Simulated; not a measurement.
# GdMg (CsCl type): zero-pressure volume and bulk modulus with PBEsol

An exercise on one series of results from a longer session: the logs are not shown, and one member is left open.

Program: an electronic-structure code. Level of theory: DFT PBEsol with U = 6 eV on Gd 4f, scalar-relativistic, plane waves, PAW. These are calculated values, not measurements.

2 further runs of the same task are left out: 1 that didn't finish, 1 set aside as unsound or not needed.

**The system as given**

It takes space group Pm-3m (No. 221, cubic). The conventional cell has a = 3.824 Å, b = 3.824 Å, c = 3.824 Å, α = 90.00°, β = 90.00°, γ = 90.00°. Gd (site symmetry m-3m) has 8 Mg at 3.31 Å as nearest neighbours. Mg (site symmetry m-3m) is surrounded by 8 Gd at 3.31 Å.

As a file:

```
CELL_PARAMETERS angstrom
3.82400 0.00000 0.00000
0.00000 3.82400 0.00000
0.00000 0.00000 3.82400
ATOMIC_POSITIONS crystal
Gd 0.00000 0.00000 0.00000
Mg 0.50000 0.50000 0.50000
```

This cell comes from an earlier session at PBE+U (U_eff = 6 eV on Gd 4f): 27.959 Å³/atom at 0.19 GPa, on a 8×8×8 mesh, no gap, moments in the atoms' spheres Gd 7.38; Mg 0.06 μB.

The first run:

input.yaml reads:

```yaml
crystal:
  lattice:
    - [3.8239986272, 0.0, 0.0]
    - [0.0, 3.8239986272, 0.0]
    - [0.0, 0.0, 3.8239986272]
  atoms:
    - { symbol: Gd, position: [0.0, 0.0, 0.0], spin: 8.12 }
    - { symbol: Mg, position: [0.5, 0.5, 0.5] }
basis:
  ecutwfc: 420
  ecutrho_ratio: 4
kpoints:
  mp_grid: { grid: [8, 8, 8] }
hamiltonian:
  xc: pbesol
  hubbard: { sites: [{ species: Gd, l: f, u_eff: 6.0 }] }
scf:
  occupations: { method: gaussian, width: 0.05 }
  lower_state_search: "off"
output:
  forces: true
  stress: true
  eigenvalues: true
  populations: true
  hubbard: { sites: [{ species: Gd, l: f }] }
magnetization:
  spin_polarized: true
checkpoint:
  read: start.run
  write: ck
  compress: false
  write_wavefunctions: false
  write_every: 100000
```

start.run holds the state of a PBE+U run on this cell.

Run with:

```console
> dft run input.yaml --threads 4 --pin off --max-ram 6144MiB --backend cpu --events-out ev --progress --plain --runs-dir out
```

Steps of the session up to this table: At the given cell; Stepping to 27.693 Å³/atom; Stepping to 26.983 Å³/atom; Volume × 0.98 of the new zero; Volume × 1.02 of the new zero; Volume × 0.96 of the new zero; Volume × 1.04 of the new zero.

One table of the session follows, with a row left open; its other results are not shown here.

It belongs to the step «Energy and pressure against volume». 

| volume (Å³/atom) | energy (meV/atom) | pressure (GPa) |
| --- | --- | --- |
| 25.904 | 6.12 | 1.85 |
| 26.444 | 1.45 | 0.88 |
| 26.983 | 0.00 | -0.02 |
| 27.523 | ? | ? |
| 28.063 | 5.45 | -1.56 |

**Question.** Estimate the row for volume (Å³/atom) = 27.523.

Worked estimate for «energy (meV/atom)». A straight line through the neighbours (26.983, 0.00) and (28.063, 5.45) gives 0.00 + (5.45 − 0.00) × (27.523 − 26.983) / (28.063 − 26.983) = 2.73; a parabola fitted to 3 rows on both sides gives 1.33.

**Answer.** energy (meV/atom): 1.42; pressure (GPa): -0.83. In «energy (meV/atom)» the line misses by +1.31 and the parabola by -0.09.

To keep in mind: Warnings in the runs' records: filled band counts differ across k points, stability check not made.

Wall time of the runs with 2 atoms in the input, where recorded: PBE+U single point, 2.4 s; PBEsol+U single point (7 runs), 2.2 to 3.8 s each. They ran on 4 threads of Arm Neoverse V1. This isn't a like-for-like benchmark. The hosts were shared, and the program was a development build.
